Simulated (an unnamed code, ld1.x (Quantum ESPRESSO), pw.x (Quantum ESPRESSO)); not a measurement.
## pw.x on diamond S: one setting changed

Potential: norm-conserving RRKJ (Kleinman–Bylander form), ld1.x (Quantum ESPRESSO) 7.5, PBEsol; core [Ne], reference 3s2 3p3.5; waves: 3p (bound): rc 1.50 bohr; 3d channel at -0.1 Ry: rc 1.20 bohr; 3s (bound): rc 1.50 bohr; local part: the s channel; core correction: none; rho0 0.02.

The reference run (k-mesh 8³, cutoffs 75/300 Ry, Fermi–Dirac 0.01 Ry, mixing_beta 0.4, conv_thr 1e-9, no spin) gives -0.13 GPa at 22.925 Å³/atom, where all-electron LAPW gives 0.04 GPa. This run, with its own iteration cap, changes ecutrho/ecutwfc to 1, a wrong or extreme entry chosen on purpose.

```
&control
  calculation='scf', prefix='x', pseudo_dir='./', outdir='./tmp', tstress=.true., disk_io='none'
/
&system
  ibrav=0, nat=2, ntyp=1, ecutwfc=75, ecutrho=75, nbnd=14,
  occupations='smearing', smearing='fd', degauss=0.01
/
&electrons
  conv_thr=1e-09, mixing_beta=0.4, electron_maxstep=70
/
ATOMIC_SPECIES
S 1.0 S.UPF
CELL_PARAMETERS angstrom
  0.00000000 2.84077245 2.84077245
  2.84077245 0.00000000 2.84077245
  2.84077245 2.84077245 0.00000000
ATOMIC_POSITIONS crystal
S 0.0000 0.0000 0.0000
S 0.2500 0.2500 0.2500
K_POINTS automatic
8 8 8 0 0 0
```

```bash
pw.x < S.scf.in > S.scf.out
```

Problem. How does the run end?

Solution. It stops with "set_cutoff: ecutrho <= ecutwfc?!?".

```
Error in routine set_cutoff (1):
     ecutrho <= ecutwfc?!?
```

One of the runs behind this took 2.1 s of wall time on one thread of Arm Neoverse V2. The host was shared with other jobs, which can slow a run.
